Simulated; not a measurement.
**Li2SnH10O8 — ¹¹⁹Sn Mössbauer parameters**

Cell: a diffraction structure from the COD, its atoms then relaxed with PBE in this cell.

Space group P2_1/c (No. 14); a = 6.1028, b = 10.4708, c = 6.0003 Å, β = 118.25°.

```csv
site,Wyckoff,site symmetry,x,y,z
Li,4e,1,0.8261,0.5649,0.1563
Sn,2b,-1,0.5000,0.5000,0.5000
H7,4e,1,0.4307,0.6233,0.1096
H11,4e,1,0.3469,0.2914,0.2124
H15,4e,1,0.1975,0.6960,0.3698
H19,4e,1,0.8565,0.3746,0.3490
H23,4e,1,0.0222,0.3681,0.1953
O27,4e,1,0.5874,0.6168,0.2708
O31,4e,1,0.2838,0.3803,0.1905
O35,4e,1,0.1731,0.6056,0.3997
O39,4e,1,0.8479,0.3697,0.1764
```

One atom of each set is listed.

All values are calculated (DFT, PBE, plane waves and PAW, scalar-relativistic, 420 eV cutoff, Γ-centred 4×2×4 k-points, fixed occupations), not measured.

Isomer shifts (against SnO₂) follow from the electron density at the nucleus, δ = α(ρ − ρ₀), with α = 0.099 mm s⁻¹ a₀³ and ρ₀ = 183191.44 a₀⁻³ from a line fitted to 8 measured compounds at this level of theory (rms miss 0.12 mm/s). ΔE_Q = ½eQV_zz(1 + η²/3)^½ with Q = -0.132 b for the 23.9 keV state.

**Question.** Where do the absorption lines lie?

**Answer.** Sn (2 atoms a cell): δ = 0.08, |ΔE_Q| = 0.36 mm/s, a doublet at -0.10 and 0.26 mm/s.

Without spin–orbit coupling (the program notes it for Sn) the gradients can shift by some per cent, and by up to a factor of two, as the program warns.

Timing: the run behind this (42 atoms in its input) needed 3.4 min of wall time on 4 threads of Intel Xeon 6975P-C (Granite Rapids). The command was `dft run input.yaml --threads 4 --pin off --max-ram 8192MiB --backend cpu --events-out ev --progress --plain --runs-dir out`. The host was shared, so the time is rough. The program was a development build.
